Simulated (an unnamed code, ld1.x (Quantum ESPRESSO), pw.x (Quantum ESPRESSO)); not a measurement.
# Equation-of-state test of one ultrasoft potential (aluminium)

```json
{"Element": "aluminium", "Generator": "ld1.x (Quantum ESPRESSO) 7.5", "Type": "ultrasoft", "Functional": "PBE", "Relativity": "scalar-relativistic", "Frozen core": "[Ne]", "Valence charge": "3", "Reference configuration": "3s2 3p1", "Partial waves": "3s (bound): rcut 1.35, rcutus 1.90 bohr; 3s channel at 0.4 Ry: rcut 1.35, rcutus 1.90 bohr; 3p (bound): rcut 2.25, rcutus 2.60 bohr; 3p channel at 0.75 Ry: rcut 2.25, rcutus 2.60 bohr", "Local potential": "all-electron potential smoothed inside 1.55 bohr (lloc = -2)", "Core correction": "Bessel-smoothed model core inside 1.90 bohr", "Augmentation charge": "PSQ, inside the norm-conserving radii"}
```

Crystal test: bcc Al in pw.x 7.5, no spin, 14³ k-points, Fermi–Dirac smearing 0.01 Ry, cutoffs 40/320 Ry. The reference is all-electron LAPW (unnamed code) with the same functional, mesh and smearing; V0 and B0 come from Birch–Murnaghan fits to the pressures at five volumes. Errors are pseudo minus all-electron; Δ is the rms difference of the E(V) curves that follow from these fits, minima aligned, over ±6 % about the mean V0. Mesh and smearing are coarse, so the numbers serve the comparison and aren't converged zero-temperature values; the lattice is a test structure that the element need not adopt.

All-electron: a0 = 3.237 Å (V0 = 16.96 Å³/atom), B0 = 68.4 GPa.

Task: How far does the potential miss the all-electron equation of state?

Result: mean pressure error (GPa): +2.15; a0 (Å): 3.270; a0 error (%): +1.00; B0 error (%): -2.5; Δ (meV/atom): 7.6. This is a poor potential for the solid.

```
V (Å³/atom)  P all-electron (GPa)  P pseudo (GPa)
     16.098                  4.02            6.56
     16.521                  1.91            4.24
     16.945                  0.07            2.20
     17.369                 -1.53            0.41
     17.792                 -2.94           -1.15
```

Task: At the middle volume, how do free energy and pressure move when the wave cutoff is lowered (ecutrho held at 320 Ry)?

Result:

| cutoff (Ry) | shift of F (meV/atom) | shift of P (GPa) |
| --- | --- | --- |
| 18 | +2.9 | -0.04 |
| 24 | +0.6 | -0.00 |
| 32 | +0.4 | -0.00 |

Input at the middle volume:

```
&control
  calculation='scf', prefix='x', pseudo_dir='./', outdir='./tmp', tstress=.true., disk_io='none'
/
&system
  ibrav=0, nat=1, ntyp=1, ecutwfc=40, ecutrho=320, nbnd=8,
  occupations='smearing', smearing='fd', degauss=0.01
/
&electrons
  conv_thr=1e-09, mixing_beta=0.4, electron_maxstep=70
/
ATOMIC_SPECIES
Al 1.0 Al.UPF
CELL_PARAMETERS angstrom
  -1.61805716 1.61805716 1.61805716
  1.61805716 -1.61805716 1.61805716
  1.61805716 1.61805716 -1.61805716
ATOMIC_POSITIONS crystal
Al 0.0000 0.0000 0.0000
K_POINTS automatic
14 14 14 0 0 0
```

```bash
pw.x < Al.scf.in > Al.scf.out
```

Lines of the output:

```
Message from routine setup:
     using ibrav=0 with symmetry is DISCOURAGED, use correct ibrav instead
     lattice parameter (alat)  =       5.2961  a.u.
     unit-cell volume          =     114.3505 (a.u.)^3
     number of electrons       =         3.00
     number of Kohn-Sham states=            8
     kinetic-energy cutoff     =      40.0000  Ry
     charge density cutoff     =     320.0000  Ry
     scf convergence threshold =      1.0E-09
     Exchange-correlation= PBE
     number of k points=   104  Fermi-Dirac smearing, width (Ry)=  0.0100
     iteration #  1     ecut=    40.00 Ry     beta= 0.40
     total energy              =      -4.76387646 Ry
     estimated scf accuracy    <       0.00497810 Ry
     iteration #  2     ecut=    40.00 Ry     beta= 0.40
     total energy              =      -4.76352959 Ry
     estimated scf accuracy    <       0.00164953 Ry
     iteration #  3     ecut=    40.00 Ry     beta= 0.40
     total energy              =      -4.76356338 Ry
     estimated scf accuracy    <       0.00000098 Ry
     iteration #  4     ecut=    40.00 Ry     beta= 0.40
     total energy              =      -4.76356360 Ry
     estimated scf accuracy    <          4.1E-09 Ry
     iteration #  5     ecut=    40.00 Ry     beta= 0.40
     the Fermi energy is     7.7076 ev
!    total energy              =      -4.76356360 Ry
     estimated scf accuracy    <          1.7E-10 Ry
     smearing contrib. (-TS)   =      -0.00171193 Ry
     The total energy is F=E-TS. E is the sum of the following terms:
     one-electron contribution =       2.89696160 Ry
     hartree contribution      =       0.00310008 Ry
     xc contribution           =      -2.30604736 Ry
     ewald contribution        =      -5.35586600 Ry
     convergence has been achieved in   5 iterations
          total   stress  (Ry/bohr**3)                   (kbar)     P=       22.00
     Message from routine punch:
     Nothing written, as per user request (disk_io='none')
```

The run at the middle volume (104 k-points, 5 iterations) took about 4.8 s on one core of a shared host (Neoverse-V1, 32 threads, 247 GiB, load 31).
